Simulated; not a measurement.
The elements of this relaxed trial crystal are hidden behind letters.

```
lattice vectors (Å)
   6.6032   -3.3691    0.0000
   6.6032    3.3691    0.0000
   0.0000    0.0000    6.1685
fractional positions
X 0.4586 0.8074 0.2500
X 0.1926 0.5414 0.2500
X 0.0000 0.0000 0.0000
X 0.8074 0.4586 0.7500
X 0.5414 0.1926 0.7500
X 0.0000 0.0000 0.5000
Z 0.1026 0.5929 0.7500
Z 0.8974 0.4071 0.2500
Z 0.4071 0.8974 0.7500
Z 0.5929 0.1026 0.2500
Q 0.1894 0.8106 0.2500
Q 0.8106 0.1894 0.7500
```

The calculation used an electronic-structure code, DFT PBE, scalar-relativistic, plane waves, PAW. The final run on the 12-atom cell used 420 eV, a Γ-centred 6×6×6 mesh, 0.02 eV smearing and no spin polarisation.

```
Space group                               : Cmcm (No. 63)
Conventional cell                         : a = 13.206 Å, b = 6.738 Å, c = 6.168 Å
Volume per atom                           : 22.87 Å³
Density                                   : 4.16 g/cm³
Formation energy                          : −1.409 eV/atom
Gap on the 6×6×6 mesh of the 12-atom cell : 1.67 eV
```

Energies are uncorrected and count from the elements' standard states at the same level.

Q: X is an s-block element of period 3, Z is a p-block element of period 5 and Q is a p-block element of period 2. Which elements are they?

A: X = Mg, Z = Te, Q = O, so the formula is Mg3Te2O. Density times volume gives a mean mass of 4.16 × 22.87/1.6605 = 57.3 u per atom, and this set has 57.4 u. Among the elements that the hints allow, noble gases aside, only these give it. Mg on a site of symmetry m has 1 O at 1.98 Å, 2 Te at 2.84–2.89 Å and 2 Te at 3.13 Å; around Te lie 2 Mg at 2.84–2.89 Å and 4 Mg at 3.06–3.13 Å; around O lie 4 Mg at 1.98–2.00 Å; 1 more site not described.

Spin–orbit coupling, which can matter for Te, is left out. Kohn–Sham gaps at this level usually fall short of measured ones. The missing spin–orbit coupling can work the other way here. A later test with randomly moved atoms came back to the same energy, though modes that don't fit the test's cell weren't probed.

Cost: of two of the runs behind this (PBE cell relaxation; inputs of 12 atoms), the shorter took 88 s of wall time and the longer 12 min, on one thread of Arm Neoverse V1. Launch command: `dft run input.yaml --threads 1 --pin off --max-ram 2560MiB --backend cpu --events-out ev --progress --plain --runs-dir out`. The hosts were shared with other jobs. The program was a development build.
